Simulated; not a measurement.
Theory: DFT PBE, scalar-relativistic, plane waves, PAW. The screen uses 420 eV, coarse Γ-centred meshes (up to 0.6 Å⁻¹ on the start cell), Gaussian smearing of 0.15 eV, tolerances of 0.08 eV/Å and 0.8 GPa and 16 steps at most, with the symmetry of each start kept. No spin polarisation. Energies are free energies per atom, good to some tens of meV/atom, end volumes are rough, and groups of ends are read at 0.1 Å.

Two trial cells of MoH₆, not yet relaxed:

A.

```
H Mo
1.0
     0.00000    3.23235    3.23235
     3.23235    0.00000    3.23235
     3.23235    3.23235    0.00000
H Mo
6 1
Direct
  0.50000 0.50000 0.00000
  0.50000 0.00000 0.50000
  0.00000 0.00000 0.50000
  0.00000 0.50000 0.00000
  0.00000 0.50000 0.50000
  0.50000 0.00000 0.00000
  0.00000 0.00000 0.00000
```

B.

```
H Mo
1.0
     0.00000    3.37263    3.37263
     3.37263    0.00000    3.37263
     3.37263    3.37263    0.00000
H Mo
6 1
Direct
  0.86963 0.63037 0.63037
  0.63037 0.86963 0.86963
  0.63037 0.86963 0.63037
  0.86963 0.63037 0.86963
  0.63037 0.63037 0.86963
  0.86963 0.86963 0.63037
  0.00000 0.00000 0.00000
```

Question: Which is lower as given, and which after relaxing?

Answer: As given, A is lower by 0.71 eV/atom. Relaxed, both fall into the same structure. A goes from Fm-3m at 9.6 Å³/atom to Fm-3m at 5.2 Å³/atom and gains 0.66 eV/atom. B goes from F-43m at 11.0 Å³/atom to Fm-3m at 5.2 Å³/atom and gains 1.37 eV/atom. The closest pair in A goes from Mo–H and H–H at 2.29 Å to Mo–H and H–H at 1.86 Å. The closest pair in B goes from H–H at 1.14 Å to H–H at 1.85 Å. At the end, in A: H is surrounded by 2 Mo at 1.86 Å and 8 H at 1.86 Å; Mo has 12 H at 1.86 Å. The lowest end among all the guesses of this search lies 0.25 eV/atom under the better of the two.

With hydrogen, zero-point motion can shift such differences by 10 meV/atom or more.

Cost: of two of the runs behind this (PBE cell relaxation; inputs of 7 atoms), the shorter needed 5.9 s of wall time and the longer 9.5 s, on one thread of Intel Xeon at 2.7 GHz. Launch command: `dft run input.yaml --threads 1 --pin off --max-ram 2560MiB --backend cpu --events-out ev --progress --plain --runs-dir out`. The hosts were shared, and the program was a development build.
